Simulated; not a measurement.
A 5-atom cell of As2Te3 built on the tetradymite structure (relaxed group R-3m), relaxed with r2SCAN+rVV10. Around As lie 6 Te at 2.83–2.97 Å; around Te lie 3 As at 2.83 Å; around Te lie 6 As at 2.97 Å.

Space group R-3m:H (No. 166). a = 4.044 Å, b = 4.044 Å, c = 29.928 Å, α = 90.00°, β = 90.00°, γ = 120.00°

| atom | site | symmetry | x | y | z |
| --- | --- | --- | --- | --- | --- |
| As | 6c | 3m | 0.6667 | 0.3333 | 0.9385 |
| Te | 6c | 3m | 0.0000 | 0.0000 | 0.7815 |
| Te | 3a | -3m | 0.0000 | 0.0000 | 0.0000 |

3 runs of the program on this cell differ in the functional (and in the settings that go with it). Levels are in eV from each run's valence top; v1 is the last filled band, c1 the first empty one.

Run A, mean stress -0.7 GPa (compression positive):
```tsv
point	v4	v3	v2	v1	c1	c2
Γ	-2.13	-0.83	-0.83	-0.14	0.81	0.81
T	-1.35	-0.96	-0.96	-0.55	1.13	1.13
H₂	-3.60	-2.09	-1.09	-0.84	1.50	1.71
L	-3.59	-2.57	-1.06	-0.80	0.80	1.42
```

Run B, mean stress -0.7 GPa (compression positive):
```tsv
point	v4	v3	v2	v1	c1	c2
Γ	-2.28	-0.91	-0.91	-0.21	1.28	1.28
T	-1.44	-1.05	-1.05	-0.64	1.62	1.62
H₂	-3.81	-2.28	-1.20	-0.93	1.97	2.20
L	-3.78	-2.73	-1.16	-0.88	1.28	1.91
```

Run C, mean stress +1.0 GPa (compression positive):
```tsv
point	v4	v3	v2	v1	c1	c2
Γ	-2.04	-0.81	-0.81	-0.11	0.57	0.57
T	-1.28	-0.94	-0.94	-0.52	0.87	0.87
H₂	-3.39	-1.99	-1.04	-0.80	1.26	1.43
L	-3.40	-2.41	-1.02	-0.75	0.60	1.14
```

Question: Match the runs to r2SCAN, HSE06, PBE0.

Answer: A is HSE06, B is PBE0, C is r2SCAN. In order of the gap: r2SCAN 0.31, HSE06 0.51, PBE0 0.84 eV.

Simulation only: spin-unpolarised, and no claim that this is the phase found in nature.

Spin-orbit coupling is left out, which matters wherever the heavy atoms make up the band edges.

The stress of a hybrid is loosely converged in these runs.

Cost: 6 timed runs behind this (inputs of 5 atoms) needed 12 s to 2.1 min of wall time each (median 49 s), on 2 threads of AMD EPYC 7R13 (Zen 3), plus one NVIDIA H100 GPU for 2 of the runs. Among them: PBE band structure, 12 s on 2 threads; r2SCAN single point, 18 s on 2 threads; HSE06 single point, 1.7 min on one NVIDIA H100 GPU, with 2 threads; r2SCAN+rVV10 relaxation, 2.1 min on 2 threads. The times give a sense of scale, and aren't a controlled comparison. The hosts were shared, so the times are rough. The program was a development build.
